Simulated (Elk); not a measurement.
In a virtual crystal each site holds one averaged atom with a fractional nuclear charge, a model of a random alloy or of doping without local disorder.

Elk 11.2.3 (with local patches), all-electron APW+lo, PBEsol, scalar-relativistic bands, R·Kmax = 7.5, lmax = 8, energies extrapolated to zero smearing, Fermi–Dirac smearing of 0.082 eV, spheres of 2.20 bohr, meshes bcc 19×19×19, fcc 18×18×18, hcp 17×17×10; all structures at 11.35 Å³/atom, hcp at c/a = 1.62. For eight real non-magnetic metals such differences agreed with a second LAPW code within 2 meV/atom on the same meshes, but the meshes themselves leave up to 10 meV/atom. N(EF) comes from the interpolated density of states. The volume was set, not relaxed. Ferromagnetic starts of bcc and fcc and hcp fell back to the non-magnetic state.

| structure | E − E(bcc, no spin) (meV/atom) | N(EF), interpolated DOS (states/eV/atom) |
| --- | --- | --- |
| bcc | 0.0 | 1.26 |
| fcc | -45.6 | 1.67 |
| hcp | -28.5 | 1.81 |

(1) Which nuclear charge gives this table?

## Answers

(1) Z = 28.43, between Ni and Cu. Neighbours weren't tried against these numbers.

Time and hardware: 3 timed runs behind this took 31 to 79 s of wall time each, on one thread of Arm Neoverse N1. Launch command: `OMP_NUM_THREADS=1 elk`. The hosts were shared, so the times are rough.
